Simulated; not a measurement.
## Trial structures of Sn4Se3: starts and ends

Method: DFT PBE, scalar-relativistic, plane waves, PAW. All cells share a 420 eV cutoff and Γ-centred k meshes spaced about 0.3 Å⁻¹ or finer (0.25 for metals, 2π included). No spin polarisation in the final relaxations.

Each guess was relaxed in cell and atoms at zero pressure, within the symmetry of its start. All energies are static (0 K, no zero-point motion). Coordination counts Se atoms around Sn (those within 1.25 times the shortest such distance or 1.15 times the sum of covalent radii; a plus sign parts nearer from farther groups; the shortest distance is added where it exceeds 1.18 times the sum of covalent radii; a slash parts the counts of unlike sites).

| guess | made from | start group | V start (Å³/atom) | end group | V end (Å³/atom) | coordination at the end | gap on mesh (eV) | E over the lowest end (meV/atom) |
| --- | --- | --- | --- | --- | --- | --- | --- | --- |
| 1 | Ge3As4 type | P-43m | 30.0 | P-43m | 31.2 | Sn 3 | 0 | 107 |
| 2 | a cell proposed by chemical analogy | R-3m | 26.8 | R-3m | 27.6 | Sn 3/6 | 0 | 47 |
| 3 | a cell proposed by chemical analogy | Pm-3m | 26.9 | ? | ? | ? | ? | ? |
| 4 | a cell proposed by chemical analogy | P4/nmm | 26.8 | P4/nmm | 28.5 | Sn 4 from 4.0 Å/5/5+1 | 0 | 0 |
| 5 | a cell proposed by chemical analogy | I-43d | 26.8 | I-43d | 27.3 | Sn 3+3 | 0 | 123 |

Guess 3 as it starts:

Space group Pm-3m (No. 221). a = 5.730 Å, b = 5.730 Å, c = 5.730 Å, α = 90.00°, β = 90.00°, γ = 90.00°
```csv
atom,site,symmetry,x,y,z
Sn,1a,m-3m,0.0000,0.0000,0.0000
Sn,3c,4/mm.m,0.5000,0.0000,0.5000
Se,3d,4/mm.m,0.5000,0.0000,0.0000
```

Question: Predict the end of this guess and its energy over the lowest end.

Answer: It ends in space group Pm-3m (No. 221), with a = 5.983 Å, 30.6 Å³/atom and no gap. It lies 115 meV/atom over the lowest end, within the noise of guess 1 and below guess 5. Counting Se atoms around Sn, this end has Sn 4/6 and the lowest (guess 4) has Sn 4 from 4.0 Å/5/5+1.

```xyz
7
Lattice="5.9834 0.0000 0.0000 0.0000 5.9834 0.0000 0.0000 0.0000 5.9834" Properties=species:S:1:pos:R:3 pbc="T T T"
Sn    0.0000    0.0000    0.0000
Sn    2.9917    0.0000    2.9917
Sn    2.9917    2.9917    0.0000
Sn    0.0000    2.9917    2.9917
Se    2.9917    0.0000    0.0000
Se    0.0000    2.9917    0.0000
Se    0.0000    0.0000    2.9917
```

Formation energies are uncorrected and refer to the elements' standard structures at the same level. The references include grey tin.

Question: Is the lowest end bound against the elements?

Answer: Yes: its formation energy is −0.30 eV/atom. A negative formation energy is needed for stability but isn't enough: competing phases decide.

The k mesh leaves some 4 meV/atom of noise in the energy of each metallic cell. The reference form of Se is held partly by dispersion forces, which this level lacks. Cells relaxed within their symmetry can be saddle points. A lower structure may well exist outside this small set. Some types were kept out of the candidates beforehand, so the set may lack a known form.

The lowest end accommodates the excess tin by separating it from the selenide. One of its tin sites has no selenium nearer than 4.0 Å, well beyond a bond, while the others keep five close selenium neighbours or a similar 5+1 environment. This suggests tin-like regions held between SnSe-like ones. Selenium can oxidise only part of the tin to Sn(II), and the remaining valence electrons probably occupy Sn–Sn bonding and broad Sn 5p states, in keeping with the absence of a gap in every end.

Guess 3 is in effect rock salt with ordered selenium vacancies. Its cubic symmetry spreads the selenium deficiency evenly and prevents the tin around each vacancy from distorting or pairing, which may explain much of its 115 meV/atom penalty. Packing density doesn't set the order, since the densest end, guess 5, is also the highest.

The negative formation energy mainly reflects the strength of Sn–Se bonding. The decisive test would be against SnSe plus elemental tin, a separation that the lowest structure already seems to foreshadow.

Cost: 10 of the runs behind this (PBE cell relaxation; inputs of 7 to 14 atoms) took 43 s to 24 min of wall time each (median 3.6 min), on one thread of Intel Xeon at 2.5 GHz (Skylake/Cascade Lake). Launch command: `dft run input.yaml --threads 1 --pin off --max-ram 2560MiB --backend cpu --events-out ev --progress --plain --runs-dir out`. The hosts were shared, and the program was a development build.
